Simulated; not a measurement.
Density of states of a AlRh cell (elements on a bcc lattice, relaxed), per eV and atom, broadened by Gaussian smearing of width 0.1 eV and averaged over bins of 0.3 eV, from 8 eV under the Fermi level at most up to where the solved bands end.

Computed with DFT PBE, scalar-relativistic, plane waves, PAW.

Settings: cutoff 420 eV, Γ-centred mesh 5×6×6 on the computed 16-atom cell, Gaussian smearing of 0.10 eV; no spin polarisation.

```xyz
16
Lattice="6.3228 0.0633 -0.0250 0.0646 5.9438 -0.0682 -0.0264 -0.0675 6.0737" Properties=species:S:1:pos:R:3 pbc="T T T"
Al    5.9988    2.9908    5.7882
Al    2.8211    0.1772    2.9453
Al    5.0994    1.3233    1.5655
Al    0.0906    3.0147    3.2059
Al    1.5716    4.3663    1.2617
Al    3.1785    2.8083    2.8691
Al    4.8067    4.6361    1.5734
Al    1.9599    4.3860    4.7281
Rh    6.3358    5.6240    5.8696
Rh    3.2186    0.1145    0.3329
Rh    0.3825    5.6040    3.0355
Rh    1.2798    1.7772    1.4321
Rh    3.5265    2.9617    0.2840
Rh    1.6230    1.7529    4.6467
Rh    4.7018    1.3860    4.1779
Rh    4.4586    4.4827    4.1587
```

```tsv
E − E_F (eV)	total	Rh 4d	Al 3p	Al 3s	Rh 5s
-7.90	0.167	0.015	0.069	0.060	0.019
-7.60	0.155	0.018	0.068	0.051	0.015
-7.30	0.155	0.021	0.068	0.049	0.014
-7.00	0.223	0.036	0.092	0.067	0.023
-6.70	0.273	0.056	0.107	0.082	0.023
-6.40	0.256	0.064	0.091	0.077	0.019
-6.10	0.334	0.107	0.115	0.087	0.019
-5.80	0.268	0.102	0.080	0.069	0.013
-5.50	0.328	0.138	0.098	0.068	0.020
-5.20	0.378	0.170	0.120	0.053	0.029
-4.90	0.410	0.204	0.139	0.027	0.036
-4.60	0.775	0.467	0.211	0.039	0.050
-4.30	0.878	0.588	0.198	0.032	0.051
-4.00	0.860	0.631	0.153	0.028	0.038
-3.70	1.192	0.953	0.151	0.031	0.043
-3.40	1.054	0.861	0.130	0.021	0.029
-3.10	1.291	1.067	0.148	0.025	0.034
-2.80	1.303	1.088	0.146	0.025	0.027
-2.50	1.450	1.225	0.156	0.023	0.027
-2.20	1.378	1.151	0.157	0.025	0.026
-1.90	1.301	1.104	0.137	0.022	0.019
-1.60	1.173	1.004	0.115	0.017	0.019
-1.30	1.032	0.854	0.120	0.019	0.019
-1.00	0.862	0.716	0.100	0.014	0.015
-0.70	0.823	0.676	0.096	0.018	0.018
-0.40	0.525	0.400	0.084	0.016	0.014
-0.10	0.516	0.383	0.091	0.018	0.014
0.20	0.447	0.298	0.101	0.020	0.016
0.50	0.436	0.259	0.119	0.025	0.018
0.80	0.385	0.207	0.122	0.024	0.019
1.10	0.417	0.208	0.141	0.030	0.023
```

The columns after the total are the largest Löwdin projections on the valence shells of the potentials, so they needn't add up, and the weight of a shell that a potential lacks goes to other orbitals. The cell has no gap on the mesh.

Cost: 2 runs of about 7.9 core-minutes in all (earlier runs that led there not counted), on Arm Neoverse V1 (shared hosts).